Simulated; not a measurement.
## RaAlGeH (space group P3m1, from a cell of BaAlGeH)

Computed with an electronic-structure code (plane waves, PAW, 600 eV cutoff): PBEsol, scalar-relativistic, no spin polarisation, Γ-centred 6×6×4 mesh, 0.05 eV Gaussian smearing; PAW files: the program's generated set soft_2.

```
Ra Al Ge H
1.0
     4.37907    0.00000    0.00000
    -2.18954    3.79239    0.00000
     0.00000    0.00000    5.31654
Ra Al Ge H
1 1 1 1
Direct
  0.00000 0.00000 0.00325
  0.66667 0.33333 0.53883
  0.33333 0.66667 0.45865
  0.66667 0.33333 0.86417
```

The structure was built from a prototype; whether the compound forms in it isn't claimed.

Elastic constants come from the stress of slightly strained cells with relaxed atoms, in GPa, Voigt order xx, yy, zz, yz, xz, xy in the Cartesian frame of the vectors above.

```
114.6  25.9  25.5 -17.0   0.0   0.0
 25.9 114.6  25.5  17.0   0.0   0.0
 25.5  25.5  66.0   0.0   0.0   0.0
-17.0  17.0   0.0  40.7   0.0   0.0
  0.0   0.0   0.0   0.0  40.7 -17.0
  0.0   0.0   0.0   0.0 -17.0  44.4
```

Problem. Work out the Voigt, Reuss and Hill moduli.

Solution. Voigt: K = (C11 + C22 + C33 + 2(C12 + C13 + C23))/9 = 50 GPa, G = (C11 + C22 + C33 − C12 − C13 − C23 + 3(C44 + C55 + C66))/15 = 40 GPa. Reuss, from the compliances S = C⁻¹: K = 47 GPa, G = 33 GPa. Hill means: K = 48 GPa, G = 37 GPa.

Problem. And Young's modulus, Poisson's ratio, Pugh's ratio and the anisotropy?

Solution. E = 9KG/(3K + G) = 88 GPa, ν = (3K − 2G)/(6K + 2G) = 0.20, K/G = 1.32 (under the 1.75 that Pugh's rule, made for metals, takes as the line between brittle and ductile), universal anisotropy index 5G_V/G_R + K_V/K_R − 6 = 1.0. The eigenvalues of C are 25, 31, 51, 60, 99, 155 GPa, all positive.

Problem. What sound velocities and Debye temperature follow for a polycrystal?

Solution. With a density of 6.143 g/cm³ (mean mass 81.7 u, 22.07 Å³/atom), K = 48.3 and G = 36.5 GPa from the unrounded constants, v_l = √((K + 4G/3)/ρ) = 3970 m/s and v_t = √(G/ρ) = 2440 m/s. The mean [(1/v_l³ + 2/v_t³)/3]^(−1/3) is 2690 m/s, and θ_D = (ħ/k_B)(6π²/V)^(1/3) v_m ≈ 290 K, with V the volume an atom. This is the low-temperature, elastic estimate.

The equation of state, an independent route, gives B0 = 47 GPa; its match is the Reuss value, 47 GPa, which holds for uniform pressure.

It ran for 38 s on 4 threads of AMD EPYC 9R45 96-Core Processor (Zen 5), on a shared host, peak memory 0.73 GiB.

Kohn–Sham gaps of semilocal functionals lie under measured ones, often by a third or more. Spin–orbit coupling, which matters for such heavy elements, is left out. For this crystal the k-mesh misses a band edge: under PBEsol at the relaxed cell a band path gives a gap of 0.77 eV where the mesh alone gives 0.84 eV, so gaps on the mesh are upper bounds.
